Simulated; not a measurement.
This run works on a generated trial structure, not on a known crystal.

Input and command of a plane-wave DFT calculation:

```yaml
crystal:
  lattice:
    - [-2.87186927, 2.87186927, 5.74373854]
    - [2.87186927, -2.87186927, 5.74373854]
    - [2.87186927, 2.87186927, -5.74373854]
  atoms:
    - { symbol: Be, position: [0.5, 0.5, 0.0] }
    - { symbol: Zn, position: [0.0, 0.0, 0.0] }
    - { symbol: Zn, position: [0.25, 0.75, 0.5] }
    - { symbol: Zn, position: [0.75, 0.25, 0.5] }
    - { symbol: Te, position: [0.875, 0.875, 0.5] }
    - { symbol: Te, position: [0.375, 0.375, 0.5] }
    - { symbol: Te, position: [0.125, 0.625, 0.0] }
    - { symbol: Te, position: [0.625, 0.125, 0.0] }
basis:
  ecutwfc: 420
kpoints:
  mp_grid: { grid: [4, 4, 4] }
hamiltonian:
  xc: pbe
scf:
  occupations: { method: gaussian, width: 0.1 }
  lower_state_search: "off"
output:
  forces: true
  stress: true
  eigenvalues: true
relax:
  adjacent_minimum: "off"
  f_tol: 0.04
  max_steps: 70
  cell: { stress_tol: 0.4 }
```

```bash
dft run input.yaml --threads 1 --pin off --max-ram 2560MiB --backend cpu --events-out ev --progress --plain --runs-dir out
```

Processor: Intel(R) Xeon(R) Processor @ 2.50GHz (Skylake/Cascade Lake), 1 thread, on a host shared with other jobs.

Problem. How long does it run, and how much memory does it take?

Solution. About 2.4 min, peak memory 0.56 GiB. It solves 62 bands at 13 k points (after reduction by symmetry) with about 4333 plane waves (on the last cell), in 34 SCF iterations over 5 ionic steps.
